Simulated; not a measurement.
SnS2 built on the CdCl2 prototype, relaxed with r2SCAN+rVV10 in a plane-wave code. It is trigonal, R-3m (No. 166); conventional cell a = 3.661 Å, c = 18.053 Å, 23.29 Å³ an atom. Around Sn lie 6 S at 2.57 Å; around S lie 3 Sn at 2.57 Å.

The axes x, y and z are those of this cell:
```
CELL_PARAMETERS angstrom
1.83073 1.05697 6.01760
-1.83073 1.05697 6.01760
0.00000 -2.11394 6.01760
ATOMIC_POSITIONS crystal
Sn 0.00000 0.00000 0.00000
S 0.25234 0.25234 0.25234
S 0.74766 0.74766 0.74766
```

Unstrained: With PBE the valence top lies at Γ–S₀ (0.50 of the way from Γ) and the conduction bottom at F, 1.108 eV higher; the smallest vertical gap, at F, is 1.298 eV. The r2SCAN gap is indirect, 1.401 eV (Γ–S₀ (0.45 of the way from Γ) to F), below the direct gap of 1.601 eV at F. With HSE06 the valence top lies at Γ–S₀ (0.45 of the way from Γ) and the conduction bottom at F, 1.953 eV higher; the smallest vertical gap, at F, is 2.181 eV. Meshes: PBE 8×8×8, r2SCAN 8×8×8, HSE06 6×6×6. Strains are changes of length per length, and xy shears are angles. After each strain the atoms were relaxed again with r2SCAN+rVV10 in this cell and within any symmetry left, so distortions that break it or need a larger cell weren't tested; points keep the names that they have in the unstrained zone. (Calculated; spin-unpolarised; the phase may be known or hypothetical.)

Q: Estimate what xy shear, engineering strain (angle) -2.66 % does to the gap.

A: r2SCAN: the gap goes from 1.401 to 1.265 eV (-0.136 eV); the edges go from Γ–S₀ (0.45) → F to (-0.013, 0.143, -0.159) → F.

Spin-orbit coupling is left out.

Where an edge lies off the special points, it is a point of the mesh or the k point where a search put PBE's edge or least direct gap, reused for the other functionals, whose own edges may lie a little apart.

Coordinates of k points refer to the reciprocal vectors of the primitive cell of the runs.

Timing: 7 timed runs behind this (inputs of 3 atoms) needed 3.5 s to 3.8 min of wall time each (median 27 s), on 2 to 4 threads of Arm Neoverse V1 (where recorded). For example: PBE band structure, 3.5 s on 2 threads; r2SCAN single point (2 runs), 7 to 27 s each on 2 to 4 threads; r2SCAN+rVV10 relaxation, 53 s on 2 threads; HSE06 single point, 3.8 min on 2 threads. Launch command of the longest: `dft run input.yaml --threads 2 --pin off --max-ram 2211MiB --backend cpu --events-out ev --progress --plain --runs-dir out`. This isn't a like-for-like benchmark. Some hosts were shared with other jobs. The program was a development build.
